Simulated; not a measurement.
Input

```yaml
crystal:
  lattice:
    - [-3.1328942356, 3.1344840311, 1.671151517]
    - [3.1344840311, -3.1328942356, 1.671151517]
    - [3.1541325942, 3.1541325942, -1.6682398037]
  atoms:
    - { symbol: Sb, position: [0.9999819464, 1.80536e-05, 1.0] }
    - { symbol: Sb, position: [0.7500180536, 0.2499819464, 0.5] }
hamiltonian:
  xc: pbe
  pseudopotentials:
    kind: paw
    paw:
      Sb: "pseudopotentials/Sb.paw"
basis:
  ecutwfc: 420
  fft_grid_basis: typed
kpoints:
  mp_grid: { grid: [18, 18, 12], shift: [0, 0, 0] }
magnetization:
  spin_polarized: false
scf:
  occupations: { method: fermi_dirac, width: 0.1 }
output:
  stress: true
```

and its output:

```
Engine: dft, x86_64-unknown-linux-gnu
Pseudopotentials: kind: paw
Pseudopotential: Sb, paw, valence charge 15, recommended cutoff 420 eV (normal) 
Functional definition: PBE
  parameter kappa = 0.804
  parameter beta = 0.06672455060314922
  exchange = pbe_x(kappa = kappa, mu = beta*pi^2/3)
  correlation = pbe_c(beta = beta)
Crystal: 2 atoms, lattice volume = 66.088 Å³
Basis set: ecut = 420 eV, 1277 PW (Γ)
Bands: 19, of which v1, the nominal top of the filled ones, is band 15 counted from 1 (14 counted from 0)
Symmetry: 4 space group operations
Space group: C2/c (ITA 15), of the structure as read, at distance tolerance 4.0e-5 Å
k-points: 1037 of 3888
Non-local potential: Sb, projectors of the file, l = 0: 2, l = 1: 2, l = 2: 2, l = 3: 2
PAW form: soft (Blöchl's): semilocal exchange-correlation on the pseudo side does not see the compensation charge
PAW one-centre angular grid: Sb, 590 points (default); XC on 64 Gauss nodes
Initial density: superposition of atomic densities (neutral atoms: chi_scale 0, normalization atom), corrected by the library's trained network
Initial wavefunctions: pseudopotential atomic-orbital guess
Functional: x = pbe(κ = 0.804, μ = 0.2195149727645171), c = pbe(β = 0.06672455060314922)
SCF iter   1: F=—  HF=-12968.637322 eV  |F-HF|=—  |Δ(HF+E_count)|=         —  Δρ=9.58e-4  dr2=5.72e-4  ethr=1.77e-3  ⟨swp⟩=6.0  Hψ=98460  notcnv=0
SCF iter   2: F=—  HF=-12968.635506 eV  |F-HF|=—  |Δ(HF+E_count)|=   1.82e-3  Δρ=6.44e-4  dr2=2.36e-4  ethr=1.91e-6  ⟨swp⟩=2.7  Hψ=44212  notcnv=0
SCF iter   3: F=—  HF=-12968.635551 eV  |F-HF|=—  |Δ(HF+E_count)|=   4.54e-5  Δρ=2.64e-4  dr2=5.10e-5  ethr=7.87e-7  ⟨swp⟩=2.7  Hψ=33958  notcnv=0
SCF iter   4: F=—  HF=-12968.635559 eV  |F-HF|=—  |Δ(HF+E_count)|=   8.17e-6  Δρ=1.03e-4  dr2=4.17e-6  ethr=1.70e-7  ⟨swp⟩=2.0  Hψ=24969  notcnv=0
iter 5 did not close the SCF: its close was put off for the readings that it lacked (scf_convergence_deferred on its scf_iter line)
SCF iter   5: F=-12968.635557 eV  HF=-12968.635557 eV  |F-HF|=5.03e-8  |Δ(HF+E_count)|=   1.99e-6  Δρ=1.15e-5  dr2=9.54e-8  ethr=1.39e-8  ⟨swp⟩=2.0  Hψ=35321  notcnv=0
SCF iter   6: F=-12968.635557 eV  HF=-12968.635557 eV  |F-HF|=5.96e-9  |Δ(HF+E_count)|=   6.41e-8  Δρ=5.46e-6  dr2=1.25e-8  ethr=3.18e-10  ⟨swp⟩=3.0  Hψ=80135  notcnv=0
SCF 1 converged in 6 iterations: F = -12968.635557 eV  dr2 = 1.25e-8
SCF converged after 6 iterations
Free energy (F): -12968.635557 eV
Harris-Foulkes:  -12968.635557 eV  (|F-HF|=5.96e-9)
Internal energy: -12968.595568 eV  (E = F + TS)
E sigma→0 (E₀):  -12968.615563 eV
Entropy (-TS):   -0.039989 eV (-19.995 meV/atom)
Fermi energy:    8.559361 eV
--- Per-component energies (eV) ---
  E_band       = -373.287255
  E_kinetic    = 409.511030
  E_local      = -3252.827687  (includes V_loc(G=0)·N_el)
  E_nonlocal   = 722.559552
  E_hartree    = 1461.500781
  E_xc         = -275.008777
  E_vxc        = -189.887593  (∫ρ·V_xc dr)
  E_paw        = -9148.831938  (= ΣΔE_a)
  E_vpaw       = -985.650819  (= ΣTr[D̂ρ^β])
  E_aug_tail   = -0.000003  (compensation charges beyond the density's cutoff)
  E_ewald      = -2885.498526
  E_smearing   = -0.039989  (= −TS)
  E_closure    = 0.000000  (closes the sum)
  Σ components = -12968.635557   (vs F -12968.635557, Δ=0.00e0)
--- Stress (GPa, compression-positive) ---
       -4.779256      -0.070736      -0.001772
       -0.070736      -4.779256      -0.001772
       -0.001772      -0.001772      -4.953037
  P = ⅓ Tr σ = -4.8372 GPa (-48.372 kbar)
```

Cost: the PBE equation of state behind this (2 atoms in its input) took 87 s of wall time on one thread (processor not recorded). The program was a development build.
